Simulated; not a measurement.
## Structures of ZrOs3: which is lowest?

Plane-wave DFT with scalar-relativistic PAW potentials, cutoff 420 eV, Γ-centred meshes chosen by cell and gap, Gaussian smearing with energies taken to zero width. Every cell was relaxed (cell and atoms) in a run of its own, within the symmetry of its start. Functional: PBE.

Relaxed structures (starts from databases or built by putting these elements on another compound's sites):
A. Fm-3m, 4 atoms in the computed cell, a = 6.361 Å; sites (symmetry × multiplicity) Zr m-3m × 4, Os -43m × 8 + m-3m × 4; start: built
B. P6_3/mmc, 8 atoms in the computed cell, a = 5.702 Å, c = 4.510 Å; sites (symmetry × multiplicity) Zr -6m2 × 2, Os mm2 × 6; start: built

**Question.** Rank them by energy. Could pressure change the order?

**Answer.**
```tsv
structure	group	E − E(lowest) (meV/atom)	V (Å³/atom)	gap on mesh (eV)
B	P6_3/mmc	0.0	15.88	0.00
A	Fm-3m	336	16.09	0.00
```

B is lowest, 336 meV/atom under A. The lowest is also the densest of these, so pressure wouldn't bring one of the others in at first order. Other structures may lie lower than all of these, and vibrations aren't counted.

Spin-orbit coupling is left out, which matters for the bands of heavy elements.

Timing: of two timed runs behind this (PBE cell relaxation; inputs of 4 to 8 atoms), the shorter took 36 s of wall time and the longer 5.8 min, on one thread of Arm Neoverse V1. Launch command: `dft run input.yaml --threads 1 --pin off --max-ram 2560MiB --backend cpu --events-out ev --progress --plain --runs-dir out`. The hosts were shared with other jobs. The program was a development build.
